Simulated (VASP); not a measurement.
# The (1 1 0) face of YRh: relaxation and electronic structure

Aim: model the (1 1 0) face of YRh by a slab and find how far its highest filled level lies below the vacuum. The start is a cell from a database of measured crystal structures.

Main program and level: VASP 6.6.1; PBEsol; plane waves and PAW (Rh, Y_sv), in the first sound run; inputs show where later runs differ.

### Step 1. The structure

Symmetry: Pm-3m, No. 221, cubic system. The conventional cell has a = 3.407 Å, b = 3.407 Å, c = 3.407 Å, α = 90.00°, β = 90.00°, γ = 90.00°. Nearest to Rh lie 8 Y at 2.95 Å. Nearest to Y lie 8 Rh at 2.95 Å. Farther neighbours are not listed.

Coordinates:

```xyz
2
Lattice="3.4070 0.0000 0.0000 0.0000 3.4070 0.0000 0.0000 0.0000 3.4070" Properties=species:S:1:pos:R:3 pbc="T T T"
Rh    0.0000    0.0000    0.0000
Y     1.7035    1.7035    1.7035
```

### Step 2. The bulk reference

The surface energy counts from the bulk crystal, run with the slab's cutoff and functional on a dense mesh.

The input, INCAR:

```
SYSTEM = YRh
PREC = Normal
ENCUT = 300
EDIFF = 1E-05
NELM = 120
ISMEAR = 1
SIGMA = 0.2
LREAL = .FALSE.
ALGO = Fast
GGA = PS
NBANDS = 16
LORBIT = 11
LWAVE = .FALSE.
LCHARG = .FALSE.
KPAR = 2
```

The input, POSCAR:

```
YRh
1.0
    3.4070000000      0.0000000000      0.0000000000
    0.0000000000      3.4070000000      0.0000000000
    0.0000000000      0.0000000000      3.4070000000
Rh Y
1 1
Direct
    0.0000000000      0.0000000000      0.0000000000
    0.5000000000      0.5000000000      0.5000000000
```

The input, KPOINTS:

```
Automatic mesh
0
Gamma
12 12 12
0 0 0
```

PAW data sets: Rh and Y_sv (PBE family, release 64).

Run with:

```sh
mpirun -np 2 vasp_std
```

Log:

```text
[banner, memory and clock lines left out]
running    2 mpi-ranks, on    1 nodes
 distrk:  each k-point on    1 cores,    2 groups
 distr:  one band on    1 cores,    1 groups

 POSCAR found type information on POSCAR RhY
 POSCAR found :  2 types and       2 ions
|                                                                             |
|               ----> ADVICE to this user running VASP <----                  |
|                                                                             |
|     You enforced a specific xc type in the INCAR file but a different       |
|     [... a line on the potential file left out ...]
|     I HOPE YOU KNOW WHAT YOU ARE DOING!                                     |
|                                                                             |

 LDA part: xc-table for (Slater+PW92), standard interpolation
 POSCAR, INCAR and KPOINTS ok, starting setup
 FFT: planning ... GRIDC
 FFT: planning ... GRID_SOFT
 FFT: planning ... GRID
 WAVECAR not read
 entering main loop
       N       E                     dE             d eps       ncg     rms          rms(c)
DAV:   1     0.600752532326E+02    0.60075E+02   -0.70712E+03  2712   0.778E+02
DAV:   2    -0.143541560433E+02   -0.74429E+02   -0.71301E+02  3824   0.204E+02
DAV:   3    -0.170810536989E+02   -0.27269E+01   -0.27167E+01  3448   0.321E+01
DAV:   4    -0.171561165241E+02   -0.75063E-01   -0.75036E-01  3608   0.428E+00
DAV:   5    -0.171570870664E+02   -0.97054E-03   -0.97053E-03  3328   0.413E-01    0.364E+01
RMM:   6    -0.166774051628E+02    0.47968E+00   -0.48151E-01  2865   0.494E+00    0.220E+01
RMM:   7    -0.166307394206E+02    0.46666E-01   -0.10024E+00  3626   0.563E+00    0.665E+00
RMM:   8    -0.165851461394E+02    0.45593E-01   -0.13975E-01  3350   0.245E+00    0.291E+00
RMM:   9    -0.165672419038E+02    0.17904E-01   -0.10070E-01  3334   0.211E+00    0.145E+00
RMM:  10    -0.165656772993E+02    0.15646E-02   -0.21007E-02  3309   0.724E-01    0.356E-01
RMM:  11    -0.165666140109E+02   -0.93671E-03   -0.41442E-03  3841   0.240E-01    0.124E+00
RMM:  12    -0.165657348275E+02    0.87918E-03   -0.11875E-03  3508   0.255E-01    0.222E-01
RMM:  13    -0.165657193324E+02    0.15495E-04   -0.42089E-04  3449   0.114E-01    0.118E-01
RMM:  14    -0.165657305215E+02   -0.11189E-04   -0.13150E-04  2974   0.395E-02    0.631E-02
RMM:  15    -0.165657340976E+02   -0.35761E-05   -0.47293E-05  2422   0.303E-02
   1 F= -.16565734E+02 E0= -.16564787E+02  d E =-.284204E-02
```

Elapsed: 8.8 s, on 2 MPI ranks of AMD EPYC 7R43, shared host; peak memory 0.2 GiB; 16 s of CPU time.

Lines that name or quote the potential files are left out of all logs, and their timing lines are given in words.

Parts of OUTCAR (step 2):

```text
ion  position               nearest neighbor table
   1  0.000  0.000  0.000-   2 2.95   2 2.95   2 2.95   2 2.95   2 2.95   2 2.95   2 2.95   2 2.95

  LATTYP: Found a simple cubic cell.
 ALAT       =     3.4070000000

 Subroutine GETGRP returns: Found 48 space group operations
 (whereof 48 operations were pure point group operations)

The static configuration has the point symmetry O_h .

 Found     84 irreducible k-points:

   k-points           NKPTS =     84   k-points in BZ     NKDIM =     84   number of bands    NBANDS=     16

   dimension x,y,z NGX =    14 NGY =   14 NGZ =   14
   dimension x,y,z NGXF=    28 NGYF=   28 NGZF=   28

   ENCUT  =  300.0 eV  22.05 Ry    4.70 a.u.   4.81  4.81  4.81*2*pi/ulx,y,z

   NELECT =      20.0000    total number of electrons

 k-points in reciprocal lattice and weights: Automatic mesh
   0.00000000  0.00000000  0.00000000       0.001
   0.08333333  0.00000000  0.00000000       0.003
   0.16666667  0.00000000  0.00000000       0.003
   0.25000000  0.00000000  0.00000000       0.003
   0.33333333  0.00000000  0.00000000       0.003
   0.41666667  0.00000000  0.00000000       0.003
   0.50000000  0.00000000  0.00000000       0.002
   0.08333333  0.08333333  0.00000000       0.007
   0.16666667  0.08333333  0.00000000       0.014
[...]
0.50000000  0.50000000  0.41666667       0.003
   0.50000000  0.50000000  0.50000000       0.001

 average (electrostatic) potential at core
       1 -66.1325       2 -33.3277

 E-fermi :   6.5067

 k-point     1 :       0.0000    0.0000    0.0000
  band No.  band energies     occupation
    ...
      6       2.6187      2.00000
      7       2.6187      2.00000
      8       4.8704      2.00000
      9       4.8704      2.00000
     10       4.8704      2.00000
     11       8.7468     -0.00000
     12       8.7468     -0.00000
     13      12.4718      0.00000
     14      12.4718      0.00000
     15      12.4718      0.00000
    ...

 k-point     2 :       0.0833    0.0000    0.0000
  band No.  band energies     occupation
    ...
      6       2.6691      2.00000
      7       2.7076      2.00000
      8       4.8571      2.00000
      9       4.8571      2.00000
     10       4.8911      2.00000
     11       8.6371     -0.00000
     12       8.7841     -0.00000
     13      11.8777      0.00000
     14      11.8777      0.00000
     15      12.4138      0.00000
    ...

 k-point     3 :       0.1667    0.0000    0.0000
  band No.  band energies     occupation
    ...
      6       2.8149      2.00000
      7       2.9529      2.00000
      8       4.8230      2.00000
      9       4.8230      2.00000
     10       4.9488      2.00000
     11       8.3322     -0.00000
     12       8.8328     -0.00000
     13      10.9293      0.00000
     14      10.9293      0.00000
     15      12.2558      0.00000
    ...

  Total       -0.7138571     -0.7138571     -0.7138571     -0.0000000      0.0000000      0.0000000
  in kB      -28.9204778    -28.9204778    -28.9204778     -0.0000000      0.0000000      0.0000000
  external PRESSURE =     -28.9204778 kB  Pullay stress =       0.0000000 kB

  energy-cutoff  :      300.00
  volume of cell :       39.55
      direct lattice vectors                 reciprocal lattice vectors
     3.407000000  0.000000000  0.000000000     0.293513355  0.000000000  0.000000000
     0.000000000  3.407000000  0.000000000     0.000000000  0.293513355  0.000000000
     0.000000000  0.000000000  3.407000000     0.000000000  0.000000000  0.293513355

 POSITION                                       TOTAL-FORCE (eV/Angst)
 -----------------------------------------------------------------------------------
      0.00000      0.00000      0.00000         0.000000      0.000000      0.000000
      1.70350      1.70350      1.70350         0.000000      0.000000      0.000000
 -----------------------------------------------------------------------------------
    total drift:                                0.000000     -0.000000     -0.000000

  FREE ENERGIE OF THE ION-ELECTRON SYSTEM (eV)
  ---------------------------------------------------
  free  energy   TOTEN  =       -16.5657340976 eV

  energy  without entropy=      -16.5628920616  energy(sigma->0) =      -16.56478675

 total charge
# of ion       s       p       d       f       tot
--------------------------------------------------
    1        0.494   0.304   7.551   0.000   8.349
    2        2.282   6.435   1.050   0.057   9.823
--------------------------------------------------
tot          2.776   6.738   8.601   0.057  18.172

[... 3 further parts left out ...]
```

The PAW data sets were made with PBE, which is usual practice but a small mismatch for other functionals.

Numbers from this step:

```
electronic cycles                               : 15
electrons                                       : 20
free energy (TOTEN)                             : -16.57 eV
energy at zero smearing                         : -16.56 eV
Fermi energy                                    : 6.507 eV
labelled metallic, from the levels on this mesh : yes
```

Energy at zero smearing: -16.56479 eV.

(Continued in part 2 of 4.)

[Lines on the potential files, build, host, timing and source positions are cut from VASP's logs without a mark.]

[Logs are printed without paths, hosts, clocks, repeated set-up lines and the standing remarks that a program may print on its own settings, such as how far it seeks lower states.]

[Hosts, paths, dates, database ids (printed as entryN), source tags and the programs' standing remarks are cut or masked in the printed files.]

[In band tables of VASP the shares of atoms and orbitals are scaled to a sum of 1 inside the atoms' spheres.]

[Runs that stopped without an error message from VASP are left out.]
